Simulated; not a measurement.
All numbers below come from DFT PBE, scalar-relativistic, plane waves, PAW. Settings: cutoff 420 eV, Γ-centred meshes spaced at most about 0.3 Å⁻¹, and about 0.25 Å⁻¹ or finer for metals (2π included), Gaussian smearing. No spin polarisation in the final relaxations.

These are static total energies at zero pressure.

Two forms of Hf2AlN3 were relaxed alike.

A.

```xyz
6
Lattice="3.1091 0.0000 0.0000 -1.5545 2.6925 0.0000 0.0000 0.0000 7.7408" Properties=species:S:1:pos:R:3 pbc="T T T"
Hf    0.0000    1.7950    5.1616
Hf    1.5545    0.8975    2.5791
Al    0.0000    0.0000    0.0000
N     1.5545    0.8975    6.6182
N     0.0000    0.0000    3.8704
N     0.0000    1.7950    1.1226
```

B.

```xyz
6
Lattice="-1.5659 1.5659 6.6701 1.5659 -1.5659 6.6701 1.5659 1.5659 -6.6701" Properties=species:S:1:pos:R:3 pbc="T T T"
Hf    0.0000    0.0000   11.1069
Hf    0.0000    0.0000    2.2333
Al    0.0000    0.0000    6.6701
N     0.0000    0.0000    8.6881
N     0.0000    0.0000    0.0000
N     0.0000    0.0000    4.6521
```

Question: Which form is favoured at zero pressure, and by what margin per atom?

Answer: A is lower, by 17 meV/atom. A has Hf and Al ordered on rock salt sites, space group P-3m1 (No. 164), 10.8 Å³/atom and no gap on its mesh; B has Hf and Al ordered on rock salt sites, space group I4/mmm (No. 139), 10.9 Å³/atom and no gap. Counting N atoms around Al and Hf (those within 1.25 times the shortest such distance or 1.15 times the sum of covalent radii; a plus sign parts nearer from farther groups), A has Hf 6, Al 6 and B has Hf 6, Al 2+4. In A, Hf is surrounded by 6 N at 2.21–2.31 Å, 9 Hf at 3.11–3.15 Å and 3 Al at 3.14 Å; Al has 6 N at 2.12 Å, 6 Al at 3.11 Å and 6 Hf at 3.14 Å; N on a site of symmetry 3m is surrounded by 3 Al at 2.12 Å and 3 Hf at 2.31 Å; 1 more site not described. In B, Hf is surrounded by 5 N at 2.22–2.23 Å, 1 N at 2.42 Å, 8 Hf at 3.12–3.13 Å and 4 Al at 3.15 Å; around Al lie 2 N at 2.02 Å, 4 N at 2.21 Å, 4 Al at 3.13 Å and 8 Hf at 3.15 Å; N on a site of symmetry 4mm has 1 Al at 2.02 Å, 4 Hf at 2.22 Å and 1 Hf at 2.42 Å; 1 more site not described. Both come from invented guesses.

These runs have no spin–orbit coupling, which can matter for Hf. Cells relaxed within their symmetry can be saddle points.

Cost: of two of the runs behind this (PBE cell relaxation; inputs of 6 atoms), the shorter needed 64 s of wall time and the longer 5.2 min, on one thread of Intel Xeon Platinum 8259CL (Skylake/Cascade Lake). Launch command: `dft run input.yaml --threads 1 --pin off --max-ram 2560MiB --backend cpu --events-out ev --progress --plain --runs-dir out`. The hosts were shared, and the program was a development build.
